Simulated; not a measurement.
## CdI2-type TiTe2

Method: PBE, scalar-relativistic; no spin polarisation; PAW, 420 eV, Γ-centred 10×10×6 mesh, 0.05 eV Gaussian smearing. The datasets are the program's generated set soft_2.

```cif
data_structure
_symmetry_space_group_name_H-M 'P 1'
_symmetry_Int_Tables_number 1
_cell_length_a 3.7571
_cell_length_b 3.7571
_cell_length_c 7.0588
_cell_angle_alpha 90.000
_cell_angle_beta 90.000
_cell_angle_gamma 120.000
_cell_volume 86.29
loop_
_atom_site_label
_atom_site_type_symbol
_atom_site_fract_x
_atom_site_fract_y
_atom_site_fract_z
_atom_site_occupancy
Ti1 Ti 0.00000 0.00000 0.00000 1
Te1 Te 0.33333 0.66667 0.24657 1
Te2 Te 0.66667 0.33333 0.75343 1
```

The Crystallography Open Database holds a cell of this formula and space group, from which this one stands far in volume, proportions or bonds. The database's entry of this formula in the relaxed cell's space group, P-3m1, has axes of 3.777 × 3.777 × 6.498 Å and 26.76 Å³/atom (1981), the relaxed one 3.757 × 3.757 × 7.059 Å and 28.76.

The geometry was relaxed with PBE and stays fixed; the gap of the first row includes a band path, the others are on their meshes. A negative pressure means that the level wants a smaller cell.

| level | k-mesh | gap (eV) | P (GPa) | rough cost (core-min) |
| --- | --- | --- | --- | --- |
| PBE | 10×10×6 | metal | 0.0 | – |
| LDA | 10×10×6 | metal | -4.6 | 0.16 |
| r²SCAN | 10×10×6, 500 eV | metal | -0.2 | 0.4 |

(1) What do the gap and the pressure become under PBE with spin–orbit coupling (10×10×6)?

(2) What do the gap and the pressure become under PBEsol (10×10×6)?

Answers:

(1) Gap zero (metallic), pressure 0.0 GPa; cost about 100 core-seconds.

(2) Gap zero (metallic), pressure -2.8 GPa; cost roughly 10 core-seconds.

**Reading the ladder.**

The pressures rise from LDA over PBEsol to PBE. The gradient terms favour an uneven density and so weaken the binding; PBEsol's are smaller than PBE's, and LDA has none.

The structure is built of weakly bound layers, and this functional has no dispersion term, so their spacing and all that hangs on it (volume, the soft elastic constants, low modes, dielectric constants) are poorly given.

Pressures are a third of the stress tensor's trace; costs are rough, on shared cores (Arm Neoverse V2).

TiTe2 stays metallic at every level, as expected for a known semimetal. Titanium is formally d0, but tellurium's low electronegativity places its 5p states high enough to overlap the Ti 3d band. Spin-orbit coupling splits the Te 5p states without separating the two manifolds, and it leaves the pressure unchanged.

The excess volume over the database cell comes entirely from the stacking axis, 7.059 against 6.498 Å, while the in-plane axis is slightly short. The covalent Ti–Te sheets are therefore described much better than the contact between them. Closer layers would strengthen the interlayer Te p overlap and broaden the bands, so the metallic character probably survives at the measured spacing, with a larger band overlap. The negative LDA and PBEsol pressures mean that both levels want a smaller cell, but the trace alone does not say how the stress divides between the axes. The near-zero r²SCAN pressure doesn't show that r²SCAN would keep this cell shape, since in-plane and out-of-plane stresses of opposite sign can cancel in the trace.
